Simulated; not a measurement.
Calculated ⁴⁹Ti nuclear quadrupole resonance for Ti₅Ge₃ at a changed volume

Cell: a COD entry, relaxed with PBE at fixed cell and then changed (volume scaled by 0.96, ions relaxed).

Space group P6_3/mcm (No. 193); a = 7.4351, c = 5.1524 Å, γ = 120.00°.

```csv
site,Wyckoff,site symmetry,x,y,z
Ti1,4d,3.2,0.3333,0.6667,0.0000
Ti5,6g,m2m,0.2478,0.0000,0.2500
Ge,6g,m2m,0.6093,0.0000,0.2500
```

One atom of each set is listed.

All values are calculated (DFT, PBE, plane waves and PAW, scalar-relativistic, 420 eV cutoff, Γ-centred 6×6×7 k-points, Fermi–Dirac smearing 0.05 eV), not measured.

⁴⁹Ti: I = 7/2, Q = 247.0 mb (year-2017 value). Static lattice, zero field.

(1) Predict the zero-field ⁴⁹Ti lines of each site.

(2) And for ⁴⁷Ti (I = 5/2, Q = 302.0 mb) on Ti5?

## Answers

(1) For I = 7/2 and η = 0 the lines are |C_Q|/14 times 1, 2 and 3; η shifts the lowest up most.

```
site  atoms  V_zz (10²¹ V/m²)  C_Q (MHz)     η  line frequencies (MHz)
 Ti1      4             -1.56      -9.32  0.00       0.666, 1.33, 2.00
 Ti5      6             -3.97      -23.7  0.10        1.76, 3.37, 5.08
```

(2) C_Q scales with Q to -29.0 MHz, with lines at 4.40, 8.68 MHz.

An axis of threefold or higher order runs through Ti1, so V_zz lies along it and η is zero.

The run finds no gap above 0.1 eV (a metal, or nearly one), so the gradients can move by 10 % or more with the k-mesh. At this changed cell the PBE pressure is 8 GPa.

The relaxation (4 steps) took 41 s of wall time (2.5 min of CPU time) and 1.5 GiB at its peak, on 4 threads of Intel Xeon Platinum 8375C CPU @ 2.90GHz (Ice Lake) (x86_64; 16 cores open to the job, memory cap 8.0 GiB, no GPU), a shared host with a load of 0.5 a core.
